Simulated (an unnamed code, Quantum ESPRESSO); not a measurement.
# Ca(111), 5 layers, one monolayer of S on hcp sites: vacuum level and surface dipole, part 2 of 6

How much energy does it take to lift an electron out of Ca(111), 5 layers, one monolayer of S on hcp sites, and how far do the settings matter?

Quantum ESPRESSO 7.5; plane-wave DFT, PBE, GBRV ultrasoft pseudopotentials; geometry and cross-check by the unnamed code with PAW datasets.

So far. Step 2 (Geometry from the unnamed code): The relaxation lowers the energy by 104 meV an atom. Held were the atoms numbered 1, 2 and 3; the forces quoted are those on the free ones.

## (3) Self-consistent run

A dipole correction (tefield, dipfield, eamp = 0) lets each face keep its own vacuum level; its ramp sits in the vacuum at emaxpos, and symmetry is switched off.

Level of this step: plane-wave DFT, PBE, GBRV ultrasoft pseudopotentials (Quantum ESPRESSO 7.5).

File scf.in:

```
&control
  prefix = 'scf'
  outdir = './out'
  pseudo_dir = './pseudo'
  calculation = 'scf'
  tprnfor = .true.
  tefield = .true.
  dipfield = .true.
/
&system
  ibrav = 0
  nat = 6
  ntyp = 2
  ecutwfc = 40
  ecutrho = 200
  occupations = 'smearing'
  smearing = 'mv'
  degauss = 0.02
  edir = 3
  emaxpos = 0.97
  eopreg = 0.04
  eamp = 0.0
/
&electrons
  conv_thr = 1e-07
  mixing_beta = 0.4
  electron_maxstep = 120
  mixing_mode = 'local-TF'
/
ATOMIC_SPECIES
  Ca  40.0780  ca_pbe_v1.uspp.F.UPF
  S   32.0600  s_pbe_v1.4.uspp.F.UPF
CELL_PARAMETERS angstrom
  3.94565583902055 0.00000000000000 0.00000000000000
  1.97282791951028 3.41703819118220 0.00000000000000
  0.00000000000000 0.00000000000000 31.88645800830000
ATOMIC_POSITIONS crystal
  Ca  0.666666666667 0.666666666667 0.260298588100
  Ca  -0.000000000000 -0.000000000000 0.361332528700
  Ca  0.333333333333 0.333333333333 0.462366469200
  Ca  0.666666666667 0.666666666667 0.561644376011
  Ca  -0.000000000000 -0.000000000000 0.663485531485
  S   0.666666666667 0.666666666667 0.695824432180
K_POINTS automatic
  6 6 1 0 0 0
```

The run is started by

```bash
$ OMP_NUM_THREADS=1 mpirun -n 4 pw.x -nk 2 -in scf.in > scf.out
```

The log of the run:

```text
Program PWSCF v.7.5 starts
[citation notice left out]

     Parallel version (MPI & OpenMP), running on       4 processor cores
     Number of MPI processes:                 4
     Threads/MPI process:                     1

     MPI processes distributed on     1 nodes
[...]
Current dimensions of program PWSCF are:
     Max number of different atomic species (ntypx) = 10
     Max number of k-points (npk) =  40000
     Max angular momentum in pseudopotentials (lmaxx) =  4
     Presently no symmetry can be used with electric field

     K-points division:     npool     =       2
     R & G space division:  proc/nbgrp/npool/nimage =       2
     Subspace diagonalization in iterative solution of the eigenvalue problem:
     a serial algorithm will be used

     Parallelization info
     --------------------
     sticks:   dense  smooth     PW     G-vecs:    dense   smooth      PW
     Min         384     297     99                69276    49321    8532
     Max         385     298    100                69283    49352    8541
     Sum         769     595    199               138559    98673   17073

     Using Slab Decomposition

     bravais-lattice index     =            0
     lattice parameter (alat)  =       7.4562  a.u.
     unit-cell volume          =    2901.1616 (a.u.)^3
     number of atoms/cell      =            6
     number of atomic types    =            2
     number of electrons       =        56.00
     number of Kohn-Sham states=           34
     kinetic-energy cutoff     =      40.0000  Ry
     charge density cutoff     =     200.0000  Ry
     scf convergence threshold =      1.0E-07
     mixing beta               =       0.4000
     number of iterations used =            8  local-TF  mixing
     Exchange-correlation=  SLA  PW   PBX  PBC
                           (   1   4   3   4   0   0   0)

     celldm(1)=   7.456209  celldm(2)=   0.000000  celldm(3)=   0.000000
     celldm(4)=   0.000000  celldm(5)=   0.000000  celldm(6)=   0.000000

     crystal axes: (cart. coord. in units of alat)
               a(1) = (   1.000000   0.000000   0.000000 )
               a(2) = (   0.500000   0.866025   0.000000 )
               a(3) = (   0.000000   0.000000   8.081409 )

     reciprocal axes: (cart. coord. in units 2 pi/alat)
               b(1) = (  1.000000 -0.577350  0.000000 )
               b(2) = (  0.000000  1.154701  0.000000 )
               b(3) = (  0.000000  0.000000  0.123741 )

     PseudoPot. # 1 for Ca read from file:
     ./pseudo/ca_pbe_v1.uspp.F.UPF
     Pseudo is Ultrasoft + core correction, Zval = 10.0
     Generated by new atomic code, or converted to UPF format
     Using radial grid of  845 points,  6 beta functions with:
                l(1) =   0
                l(2) =   0
                l(3) =   1
                l(4) =   1
                l(5) =   2
                l(6) =   2
     Q(r) pseudized with  8 coefficients,  rinner =    1.500   1.500   1.500
                                                       1.500   1.500

     PseudoPot. # 2 for S  read from file:
     ./pseudo/s_pbe_v1.4.uspp.F.UPF
     Pseudo is Ultrasoft + core correction, Zval =  6.0
     Generated by new atomic code, or converted to UPF format
     Using radial grid of  907 points,  6 beta functions with:
                l(1) =   0
                l(2) =   0
                l(3) =   1
                l(4) =   1
                l(5) =   2
                l(6) =   2
     Q(r) pseudized with  8 coefficients,  rinner =    1.300   1.300   1.300
                                                       1.300   1.300

     atomic species   valence    mass     pseudopotential
     Ca               10.00    40.07800     Ca( 1.00)
     S                 6.00    32.06000     S ( 1.00)

     No symmetry found

   Cartesian axes

     site n.     atom                  positions (alat units)
         1        Ca     tau(   1) = (   1.0000000   0.5773503   2.1035793  )
         2        Ca     tau(   2) = (   0.0000000   0.0000000   2.9200759  )
         3        Ca     tau(   3) = (   0.5000000   0.2886751   3.7365725  )
         4        Ca     tau(   4) = (   1.0000000   0.5773503   4.5388778  )
         5        Ca     tau(   5) = (   0.0000000   0.0000000   5.3618978  )
         6        S      tau(   6) = (   1.0000000   0.5773503   5.6232417  )

     number of k points=    20  Marzari-Vanderbilt smearing, width (Ry)=  0.0200
                       cart. coord. in units 2pi/alat
        k(    1) = (   0.0000000   0.0000000   0.0000000), wk =   0.0555556
        k(    2) = (   0.0000000   0.1924501   0.0000000), wk =   0.1111111
        k(    3) = (   0.0000000   0.3849002   0.0000000), wk =   0.1111111
        k(    4) = (   0.0000000  -0.5773503   0.0000000), wk =   0.0555556
        k(    5) = (   0.1666667  -0.0962250   0.0000000), wk =   0.1111111
        k(    6) = (   0.1666667   0.0962250   0.0000000), wk =   0.1111111
        k(    7) = (   0.1666667   0.2886751   0.0000000), wk =   0.1111111
        k(    8) = (   0.1666667  -0.6735753   0.0000000), wk =   0.1111111
        k(    9) = (   0.1666667  -0.4811252   0.0000000), wk =   0.1111111
        k(   10) = (   0.1666667  -0.2886751   0.0000000), wk =   0.1111111
[...]
k(   20) = (  -0.5000000  -0.2886751   0.0000000), wk =   0.0555556

     Dense  grid:   138559 G-vectors     FFT dimensions: (  36,  36, 288)

     Smooth grid:    98673 G-vectors     FFT dimensions: (  30,  30, 243)

     Initial potential from superposition of free atoms

     starting charge      55.9727, renormalised to      56.0000

     negative rho (up, down):  3.495E-05 0.000E+00

     Adding external electric field

     Computed dipole along edir(3) :
        Dipole               -0.0408 Ry au,         -0.1037 Debye
        Dipole field         -0.0002 Ry au,

        Potential amp.        0.0204 Ry
        Total length         57.8464 bohr

     Starting wfcs are   54 randomized atomic wfcs

     Self-consistent Calculation

     iteration #  1     ecut=    40.00 Ry     beta= 0.40
     Davidson diagonalization with overlap
     ethr =  1.00E-02,  avg # of iterations =  3.4

     negative rho (up, down):  2.287E-08 0.000E+00

     Adding external electric field

     Computed dipole along edir(3) :
        Dipole               -0.0702 Ry au,         -0.1784 Debye
[...]
estimated scf accuracy    <       0.00972533 Ry

     iteration # 14     ecut=    40.00 Ry     beta= 0.40
[...]
negative rho (up, down):  4.010E-03 0.000E+00

[...]
Dipole               -0.4884 Ry au,         -1.2413 Debye
[...]
total energy              =    -398.83823568 Ry
     estimated scf accuracy    <       0.01527090 Ry

[...]
iteration # 32     ecut=    40.00 Ry     beta= 0.40
[...]
negative rho (up, down):  1.819E-06 0.000E+00

[...]
Dipole               -0.5700 Ry au,         -1.4487 Debye
[...]
total energy              =    -398.83703532 Ry
     estimated scf accuracy    <       0.00001688 Ry

     iteration # 33     ecut=    40.00 Ry     beta= 0.40
[...]
negative rho (up, down):  5.157E-06 0.000E+00

[...]
Dipole               -0.5695 Ry au,         -1.4474 Debye
[...]
total energy              =    -398.83703679 Ry
     estimated scf accuracy    <       0.00016340 Ry

     iteration # 34     ecut=    40.00 Ry     beta= 0.40
[...]
negative rho (up, down):  4.095E-05 0.000E+00

[...]
Dipole               -0.5663 Ry au,         -1.4394 Debye
[...]
total energy              =    -398.83703644 Ry
     estimated scf accuracy    <       0.00010190 Ry

     iteration # 35     ecut=    40.00 Ry     beta= 0.40
[...]
negative rho (up, down):  1.131E-04 0.000E+00

[...]
Dipole               -0.5658 Ry au,         -1.4380 Debye
[...]
total energy              =    -398.83703670 Ry
     estimated scf accuracy    <       0.00000612 Ry

     iteration # 36     ecut=    40.00 Ry     beta= 0.40
[...]
negative rho (up, down):  5.333E-05 0.000E+00

[...]
Dipole               -0.5659 Ry au,         -1.4384 Debye
[...]
total energy              =    -398.83703681 Ry
     estimated scf accuracy    <       0.00000273 Ry

     iteration # 37     ecut=    40.00 Ry     beta= 0.40
[...]
negative rho (up, down):  5.406E-05 0.000E+00

[...]
Dipole               -0.5654 Ry au,         -1.4372 Debye
[...]
total energy              =    -398.83703685 Ry
     estimated scf accuracy    <       0.00000068 Ry

     iteration # 38     ecut=    40.00 Ry     beta= 0.40
[...]
negative rho (up, down):  4.763E-05 0.000E+00

[...]
Dipole               -0.5656 Ry au,         -1.4377 Debye
[...]
total energy              =    -398.83703689 Ry
     estimated scf accuracy    <       0.00000110 Ry

     iteration # 39     ecut=    40.00 Ry     beta= 0.40
[...]
negative rho (up, down):  4.921E-05 0.000E+00

[...]
Dipole               -0.5668 Ry au,         -1.4406 Debye
[...]
End of self-consistent calculation

          k = 0.0000 0.0000 0.0000 ( 12415 PWs)   bands (ev):

   -42.3652 -42.1350 -41.9677 -41.9478 -38.6232 -23.3969 -23.2619 -23.2619
   -23.1495 -23.0521 -23.0521 -22.9763 -22.9121 -22.8976 -22.8976 -22.8781
   -22.8781 -19.8556 -19.6448 -19.6448 -10.2396  -3.7155  -3.2663  -2.5054
    -1.6729  -1.1175  -0.2181  -0.2181   0.1090   0.6665   1.1871   1.7302
     2.2268   2.2317

          k = 0.0000 0.1925 0.0000 ( 12467 PWs)   bands (ev):

   -42.3632 -42.1331 -41.9656 -41.9460 -38.6202 -23.3935 -23.2853 -23.2675
   -23.1455 -23.0764 -23.0578 -22.9714 -22.9254 -22.9087 -22.9037 -22.8999
   -22.8834 -19.8486 -19.6943 -19.6544 -10.1274  -3.3142  -2.8793  -2.1469
    -1.3854  -0.8528  -0.5774  -0.1622   0.2140   0.7996   1.2442   1.6517
     1.7874   1.8791

          k = 0.0000 0.3849 0.0000 ( 12413 PWs)   bands (ev):

   -42.3594 -42.1291 -41.9615 -41.9423 -38.6140 -23.3869 -23.3316 -23.2787
   -23.1377 -23.1239 -23.0693 -22.9734 -22.9647 -22.9369 -22.9157 -22.9124
   -22.8939 -19.8376 -19.7876 -19.6736  -9.9069  -2.2109  -1.8483  -1.3775
    -1.0094  -0.6513  -0.1128  -0.0681   0.3906   0.7496   0.8942   0.9489
     1.1169   1.2512

          k = 0.0000-0.5774 0.0000 ( 12320 PWs)   bands (ev):

   -42.3575 -42.1272 -41.9595 -41.9405 -38.6110 -23.3836 -23.3545 -23.2843
   -23.1475 -23.1339 -23.0750 -22.9946 -22.9783 -22.9389 -22.9217 -22.9161
   -22.8992 -19.8502 -19.8149 -19.6831  -9.7987  -1.4705  -0.8467  -0.7413
    -0.5722  -0.4011  -0.2888  -0.0307   0.1196   0.3922   0.5670   0.6855
     0.8189   1.1573

          k = 0.1667-0.0962 0.0000 ( 12467 PWs)   bands (ev):

   -42.3632 -42.1331 -41.9656 -41.9460 -38.6202 -23.3935 -23.2853 -23.2675
   -23.1455 -23.0764 -23.0578 -22.9714 -22.9254 -22.9087 -22.9037 -22.8999
   -22.8834 -19.8486 -19.6943 -19.6544 -10.1274  -3.3142  -2.8793  -2.1469
    -1.3854  -0.8528  -0.5774  -0.1622   0.2140   0.7996   1.2442   1.6517
     1.7875   1.8791

          k = 0.1667 0.0962 0.0000 ( 12467 PWs)   bands (ev):

   -42.3632 -42.1331 -41.9656 -41.9460 -38.6202 -23.3935 -23.2853 -23.2675
   -23.1455 -23.0764 -23.0578 -22.9714 -22.9254 -22.9087 -22.9037 -22.8999
   -22.8834 -19.8486 -19.6943 -19.6544 -10.1274  -3.3142  -2.8793  -2.1469
    -1.3854  -0.8528  -0.5774  -0.1622   0.2140   0.7996   1.2442   1.6517
     1.7874   1.8790

[...]
the Fermi energy is     0.1640 ev

!    total energy              =    -398.83703689 Ry
     estimated scf accuracy    <       0.00000003 Ry
     smearing contrib. (-TS)   =       0.00263462 Ry
     internal energy E=F+TS    =    -398.83967151 Ry

     The total energy is F=E-TS. E is the sum of the following terms:
     one-electron contribution =   -2016.11345175 Ry
     hartree contribution      =    1003.95294145 Ry
     xc contribution           =     -67.54803451 Ry
     ewald contribution        =     680.86748194 Ry
     electric field correction =       0.00139137 Ry

     convergence has been achieved in  39 iterations

     negative rho (up, down):  4.921E-05 0.000E+00

     Forces acting on atoms (cartesian axes, Ry/au):

     atom    1 type  1   force =    -0.00000582    0.00000211    0.00299616
     atom    2 type  1   force =     0.00000019   -0.00000093   -0.00090533
     atom    3 type  1   force =     0.00000277   -0.00000062   -0.00160089
     atom    4 type  1   force =     0.00000091    0.00000044    0.00145383
     atom    5 type  1   force =     0.00000166   -0.00000064    0.00501452
     atom    6 type  2   force =     0.00000029   -0.00000036   -0.00695829

     Total force =     0.009383     Total SCF correction =     0.000664

[...]
=------------------------------------------------------------------------------=
   JOB DONE.
=------------------------------------------------------------------------------=
[key lines of the parts left out:]
Dipole field         -0.0025 Ry au,
```

Read from the output:

```
free energy             : -5426.4543 eV
Fermi energy            : 0.164 eV
dipole along the normal : -0.2999 e·Å
```

The run needed 39 iterations to bring the estimated error under 1e-07 Ry; the largest force on any atom, held or free, is 0.18 eV/Å.

## (4) Electrostatic potential

The vacuum level is read from the electrostatic potential (plot_num = 11), averaged over planes.

File pot.in:

```
&inputpp
  prefix = 'scf'
  outdir = './out'
  filplot = 'pot.dat'
  plot_num = 11
/
```

The run is started by

```bash
$ OMP_NUM_THREADS=1 mpirun -n 4 pp.x -in pot.in > pot.out
```

The log of the run:

```text
[banner, memory and clock lines left out]
Program POST-PROC v.7.5 starts

          URL

     ./out/scf.save/

     IMPORTANT: XC functional enforced from input :
     Exchange-correlation= PBE
                           (   1   4   3   4   0   0   0)
     Any further DFT definition will be discarded
     Please, verify this is what you really want

     negative rho (up, down):  4.921E-05 0.000E+00

     Adding external electric field

     Computed dipole along edir(3) :
        Dipole               -0.5668 Ry au,         -1.4406 Debye
        Dipole field         -0.0025 Ry au,

        Potential amp.        0.2840 Ry
        Total length         57.8464 bohr

     Calling punch_plot, plot_num =  11

     Adding external electric field

     Computed dipole along edir(3) :
        Dipole               -0.5668 Ry au,         -1.4406 Debye
        Dipole field         -0.0025 Ry au,

        Potential amp.        0.2840 Ry
        Total length         57.8464 bohr

     Writing data to file  pot.dat
     Message from routine chdens:
     namelist plot not found or invalid, exiting
```

Read from the output:

```
work function of the upper face                                       : 6.990 eV
slope of the potential above                                          : 7.14e-6 eV/Å
upper vacuum line continued to the top atoms, over the Fermi level    : 6.990 eV
work function of the lower face                                       : 2.964 eV
slope of the potential below                                          : -0.001778 eV/Å
lower vacuum line continued to the bottom atoms, over the Fermi level : 2.953 eV
```

Electrostatic potential energy of an electron, with the sawtooth; zero at the Fermi level. The potential energy, planar mean by z:

| z (Å) | potential energy, planar mean (eV) |
| --- | --- |
| 0 | 3.97 |
| 1 | 2.96 |
| 2 | 2.96 |
| 3 | 2.96 |
| 4 | 2.96 |
| 5 | 2.90 |
| 6 | 2.55 |
| 7 | 0.649 |
| 8 | -9.27 |
| 9 | -2.93 |
| 10 | 1.57 |
| 11 | -5.51 |
| 12 | -6.19 |
| 13 | 1.58 |
| 14 | -2.33 |
| 15 | -9.57 |
| 16 | 0.967 |
| 17 | -0.746 |
| 18 | -11.1 |
| 19 | -0.159 |
| 20 | 1.08 |
| 21 | -8.12 |
| 22 | -7.52 |
| 23 | 4.20 |
| 24 | 6.87 |
| 25 | 6.98 |
| 26 | 6.99 |
| 27 | 6.99 |
| 28 | 6.99 |
| 29 | 6.99 |
| 30 | 6.99 |
| 31 | 6.77 |

Electrostatic potential energy in the ca plane at fractional y = 0.667, with atoms of Ca and S within 0.2 Å of it. With pseudopotentials it is smooth inside the atoms' cores, unlike the true potential.

Values in eV, 6 rows by 16 columns, each cell a mean:
```
  1   0   1  -5 -19  -4   2   2  -9   0   7   7   7   7   7   7
  3   2   1 -20 -58 -14   3   1 -52 -24   6   7   7   7   7   7
  2   2   1 -15 -50 -10   2   1 -41 -16   6   7   7   7   7   7
  0  -1   1  -2  -8  -2   2   1  -1   4   7   7   7   7   7   7
 -2  -5   1   2   1   1   1  -2   2   6   7   7   7   7   7   7
 -2  -4   1   1  -1   1   1  -1   2   6   7   7   7   7   7   7
```
Columns run along c (16.0 Å, from fractional 0.43 to 0.93 of the cell; values clipped at the 3rd and 97th percentile), rows up along a (3.9 Å). Atoms in or near the plane, at fractional coordinates: Ca at (0.56, 0.67), S at (0.70, 0.67).

The vacuum is flat to 1.8 meV/Å, so its level is well defined. Inside the slab the curve depends on the local part of the pseudopotentials; only the vacuum level has a meaning of its own.

## (5) Macroscopic average

average.x takes the planar mean and smooths it over a window of one repeat.

File avg.in:

```
1
pot.dat
1.0
396
3
6.0879690881
```

The run is started by

```bash
$ OMP_NUM_THREADS=1 average.x < avg.in > avg.out
```

The log of the run:

```text
[banner, memory and clock lines left out]
Program AVERAGE v.7.5 starts

          URL

     Reading header from file  pot.dat
     Reading data from file  pot.dat
     Output written to file avg.dat

[...]
```

Read from the output:

| Quantity | Value |
| --- | --- |
| average.x's running mean inside the slab, on the run's own zero | -3.095 eV |
| mean potential by an exact Fourier window inside the slab, on the run's own zero | -3.095 eV |

Electrostatic potential energy of an electron, with the sawtooth; zero at the Fermi level; window 3.2216 Å. Potential energy against z:

| z (Å) | planar mean (eV) | running mean (eV) |
| --- | --- | --- |
| 0 | 3.97 | 4.58 |
| 1 | 2.96 | 3.39 |
| 2 | 2.96 | 2.96 |
| 3 | 2.96 | 2.96 |
| 4 | 2.96 | 2.93 |
| 5 | 2.90 | 2.76 |
| 6 | 2.55 | 1.80 |
| 7 | 0.654 | -1.90 |
| 8 | -9.28 | -3.47 |
| 9 | -2.91 | -3.41 |
| 10 | 1.58 | -3.30 |
| 11 | -5.50 | -3.29 |
| 12 | -6.19 | -3.27 |
| 13 | 1.59 | -3.25 |
| 14 | -2.30 | -3.25 |
| 15 | -9.61 | -3.30 |
| 16 | 0.975 | -3.47 |
| 17 | -0.724 | -3.41 |
| 18 | -11.2 | -3.45 |
| 19 | -0.146 | -3.16 |
| 20 | 1.08 | -2.56 |
| 21 | -8.15 | -4.06 |
| 22 | -7.53 | -3.06 |
| 23 | 4.21 | 0.955 |
| 24 | 6.87 | 5.37 |
| 25 | 6.98 | 6.91 |
| 26 | 6.99 | 6.99 |
| 27 | 6.99 | 6.99 |
| 28 | 6.99 | 6.99 |
| 29 | 6.99 | 6.99 |
| 30 | 6.99 | 6.76 |
| 31 | 6.77 | 5.69 |

Where the running mean is not flat inside, average.x's window, rounded to the grid, doesn't match the spacings there.

[end of part 2 of 6]

[Logs are printed without paths, hosts, clocks, repeated set-up lines and the standing remarks that a program may print on its own settings, such as how far it seeks lower states.]

[Hosts, paths, dates, database ids (printed as entryN), source tags and the programs' standing remarks are cut or masked in the printed files.]

[Maps of the electrostatic potential energy from the unnamed code leave out the sawtooth potential of an applied field or a dipole correction, so their vacuum need not be flat; planar profiles and work functions include it.]
